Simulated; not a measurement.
**CsI from its elements: all-electron against pseudopotential results**

```
Cs I
1.0
     0.00000    3.92731    3.92731
     3.92731    0.00000    3.92731
     3.92731    3.92731    0.00000
Cs I
1 1
Cartesian
  0.0000 0.0000 0.0000
  3.9273 3.9273 3.9273
```

The cell comes from a relaxation on PAW files under the same functional, begun from a database entry that needn't be the ground state.

Computed with an electronic-structure code; functional PBE, scalar-relativistic. Settings: a Γ-centred 7×7×7 k mesh, Fermi–Dirac smearing of 0.02 eV, no spin polarisation. Methods: LAPW: all electrons, basis error target 0.5 meV/atom; PAW: frozen-core files, cutoff 420 eV; norm-conserving: pseudopotentials, cutoff 952 eV.

The elements are taken as Cs bcc, I solid I2, each relaxed on PAW files under the same functional and computed by the same method as the compound; zero-point and thermal terms are left out. PBE lacks dispersion, which leaves layered or molecular solids underbound, be they references or the compound itself.

Spin–orbit coupling is left out, which matters for the heavy atoms. The norm-conserving files are those that the library serves for this functional.

(1) Give the formation energy by each method, with the residual pressure at this cell and the LAPW gap.

(2) Give the LAPW value for one formula unit in kJ/mol.

## Answers

(1) 

| method | ΔE(formation) (eV/atom) | P at this cell (GPa) | gap (eV) |
| --- | --- | --- | --- |
| LAPW | -1.571 | 0.00 | 3.87 |
| PAW | -1.573 | 0.00 | – |
| norm-conserving | -1.575 | 0.00 | – |

(2) -1.571 eV/atom × 2 atoms × 96.485 kJ/(mol·eV) = -303.2 kJ/mol, at zero temperature and without zero-point motion.

Time and hardware: 3 timed runs behind this (inputs of 2 atoms) took 4.7 to 11 s of wall time each, on 2 threads of Arm Neoverse N1. Launch command: `dft run input.yaml --threads 2 --pin off --max-ram 5120MiB --backend cpu --events-out ev --progress --plain --runs-dir out`. The hosts were shared, and the program was a development build.
